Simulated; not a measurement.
# ZrO2: rattling a relaxed structure

The cell was reached from a generator's guess, though it ends in a space group that the Crystallography Open Database lists for this formula.

The calculation used DFT PBE, scalar-relativistic, plane waves, PAW. Cutoff 420 eV; k points 8×8×8 on the computed 3-atom cell (Γ-centred); Gaussian smearing, width 0.02 eV; no spin polarisation.

The cell below (3 atoms, space group Fm-3m (No. 225)) is relaxed within its symmetry.

```xyz
3
Lattice="0.0000 2.5579 2.5579 2.5579 0.0000 2.5579 2.5579 2.5579 0.0000" Properties=species:S:1:pos:R:3 pbc="T T T"
Zr    2.5579    2.5579    2.5579
O     3.8369    3.8369    3.8369
O     1.2790    1.2790    1.2790
```

For the test a repeat of it with 6 atoms (edges 3.62, 3.62, 6.27 Å) was strained at random (σ = 1.5 % a component), the atoms were moved at random (σ = 0.15 Å), and all was relaxed again on a coarse 6×6×6 mesh (in the run’s order of axes) with 0.10 eV smearing, with no symmetry imposed.

Question: Is the structure stable against such a distortion?

Answer: It returns, within 1 meV/atom of the unmoved cell on that mesh and with the same symmetry when read at 0.1 Å. No instability shows in this cell; modes of other wave vectors, which need another repeat, aren't tested.

Wall times, where recorded: PBE single point (6 atoms), 2.6 s; PBE cell relaxation (2 runs, 3 to 6 atoms), 2 s to 3.1 min each. They ran on one thread of Arm Neoverse V2. Each time covers all that its run computed. The hosts were shared with other jobs. The program was a development build.
